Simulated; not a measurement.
Computed with DFT PBE, scalar-relativistic, plane waves, PAW. All cells share a 420 eV cutoff and Γ-centred k meshes spaced at most about 0.3 Å⁻¹ (about 0.25 or finer for metals, 2π included). No spin polarisation.

Temperature and zero-point effects are left out.

Two forms of Sn3GeP were relaxed alike.

A.

```
Sn Ge P
1.0
     1.78717    1.03182   11.17714
    -1.78717    1.03182   11.17714
     0.00000   -2.06365   11.17714
Sn Ge P
3 1 1
Direct
  0.38738 0.38738 0.38738
  0.79926 0.79926 0.79926
  0.20945 0.20945 0.20945
  0.61668 0.61668 0.61668
  0.98722 0.98722 0.98722
```

B.

```
Sn Ge P
1.0
     3.62355    0.00000    0.00000
     0.00000    3.62355    0.00000
     0.00000    0.00000    9.65237
Sn Ge P
3 1 1
Direct
  0.50000 0.50000 0.78467
  0.50000 0.50000 0.21533
  0.00000 0.00000 0.00000
  0.00000 0.00000 0.50000
  0.50000 0.50000 0.50000
```

Question: Which is lower in energy, and by how much?

Answer: A is lower, by 116 meV/atom. A has space group R3m (No. 160), 24.7 Å³/atom and no gap on its mesh; B has space group P4/mmm (No. 123), 25.3 Å³/atom and no gap. Counting Ge or Sn atoms around P (for each partner element, those within 1.25 times its shortest distance or 1.15 times the sum of covalent radii, where it is the nearest in units of that sum or under 1.3; a plus sign parts groups by distance over the sum of covalent radii), A has P 3+3 and B has P 6. Even the lower one lies +0.09 eV/atom against the reference forms of the elements (uncorrected), so neither is stable at this level. Both come from invented guesses.

Cells relaxed within their symmetry can be saddle points.
